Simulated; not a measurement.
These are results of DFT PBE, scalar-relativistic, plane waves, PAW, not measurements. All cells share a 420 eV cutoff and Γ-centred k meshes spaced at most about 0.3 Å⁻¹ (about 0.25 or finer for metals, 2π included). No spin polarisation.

Formation energies are uncorrected and refer to the elements' standard structures at the same level. The references include black phosphorus.

All energies are static (0 K, no zero-point motion). Only the structures computed here compete, so a lower one can exist. The reference forms of P and S are held partly by dispersion forces, which this level lacks.

A search for Nb3GeP3S gave 5 distinct relaxed structures. Coordination counts P or S atoms around Ge and Nb (for each partner element, those within 1.25 times its shortest distance or 1.15 times the sum of covalent radii, where it is the nearest in units of that sum or under 1.3; a plus sign parts groups by distance over the sum of covalent radii; a slash parts the counts of unlike sites). Cells relaxed within their symmetry can be saddle points.

Q: Which structure of Nb3GeP3S came out lowest?

A: The one with space group P4mm (No. 99), reached from: a relaxed cell, shaken at random and relaxed again. It has a = 3.541 Å, c = 11.056 Å, 17.3 Å³/atom, no gap on the mesh. Around Nb on its first site lie 1 P at 2.30 Å and 4 P at 2.62 Å; around Ge lie 1 P at 2.49 Å, 4 S at 2.55 Å and 1 P at 2.70 Å; P on its first site is surrounded by 1 Ge at 2.49 Å and 4 Nb at 2.62 Å; around S lie 4 Ge at 2.55 Å and 1 Nb at 2.60 Å; 4 more sites not described. Its energy over the elements is −0.54 eV/atom. A negative formation energy is needed for stability but isn't enough: competing phases decide. An observed structure of this formula, if there is one, may be missing.

Space group P4mm (No. 99). a = 3.541 Å, b = 3.541 Å, c = 11.056 Å, α = 90.00°, β = 90.00°, γ = 90.00°
| atom | site | symmetry | x | y | z |
| --- | --- | --- | --- | --- | --- |
| Nb | 1b | 4mm | 0.5000 | 0.5000 | 0.2964 |
| Nb | 1a | 4mm | 0.0000 | 0.0000 | 0.5257 |
| Nb | 1b | 4mm | 0.5000 | 0.5000 | 0.7251 |
| Ge | 1a | 4mm | 0.0000 | 0.0000 | 0.0022 |
| P | 1a | 4mm | 0.0000 | 0.0000 | 0.2276 |
| P | 1b | 4mm | 0.5000 | 0.5000 | 0.5048 |
| P | 1a | 4mm | 0.0000 | 0.0000 | 0.7579 |
| S | 1b | 4mm | 0.5000 | 0.5000 | 0.9603 |

Q: How much higher is the P4mm structure with 16.0 Å³/atom and coordination Nb 6, Ge 6 (reached from: random cell)?

A: 103 meV/atom. It has no gap on its mesh.

Q: How much higher is the P4/mmm structure with 17.0 Å³/atom and coordination Nb 5+1/6, Ge 6 (reached from: Li3CuOF3 type (P4/mmm))?

A: 24 meV/atom. It has no gap on its mesh.

Some structure types and database cells were kept out of the candidates from the start, so a known form may be missing.
